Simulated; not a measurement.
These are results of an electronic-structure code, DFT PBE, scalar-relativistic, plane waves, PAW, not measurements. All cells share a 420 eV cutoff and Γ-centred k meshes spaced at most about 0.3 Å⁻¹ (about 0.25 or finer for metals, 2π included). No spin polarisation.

All energies are static (0 K, no zero-point motion).

Two relaxed structures of GaSb5P:

A. Space group Amm2 (No. 38), orthorhombic, a = 7.433 Å, b = 8.543 Å, c = 6.142 Å. Ga has 5 Sb at 2.89–2.92 Å and 1 Sb at 3.22 Å; Sb on a site of symmetry 1 is surrounded by 1 P at 2.73 Å, 1 Ga at 2.89 Å, 4 Sb at 3.08–3.27 Å and 1 P at 3.55 Å; around Sb on a site of symmetry mm2 lie 1 Ga at 2.92 Å, 4 Sb at 3.08 Å and 1 Ga at 3.22 Å; P is surrounded by 4 Sb at 2.73 Å and 4 Sb at 3.55 Å.

B. Space group P-3m1 (No. 164), trigonal, a = 4.238 Å, c = 26.345 Å. Around Ga lie 4 P at 2.49–2.53 Å and 3 Ga at 3.20 Å; around Sb on its first site lie 3 Sb at 2.91 Å; Sb on its second site has 3 Sb at 2.91 Å and 3 Sb at 3.49 Å; Sb on its third site has 3 Sb at 2.91 Å and 3 Sb at 3.49 Å; around P lie 4 Ga at 2.49–2.53 Å; 2 more sites not described.

Problem. Which is lower in energy, and by how much?

Solution. B is lower, by 232 meV/atom. A has space group Amm2 (No. 38), 27.9 Å³/atom and no gap on its mesh; B has space group P-3m1 (No. 164), 29.3 Å³/atom and no gap. Counting P or Sb atoms around Ga (for each partner element, those within 1.25 times its shortest distance or 1.15 times the sum of covalent radii, where it is the nearest in units of that sum or under 1.3), A has Ga 6 and B has Ga 4. B holds Sb–Sb nets (shortest 2.91 Å); in A the shortest Sb–Sb distance is 3.08 Å, near bonding range too. Both come from invented guesses.

Weakly bound directions are ill-defined at this level, which has no dispersion term (P-3m1), and this can change margins and order among such cells. These runs have no spin–orbit coupling, which can matter for Sb. Cells relaxed within their symmetry can be saddle points.
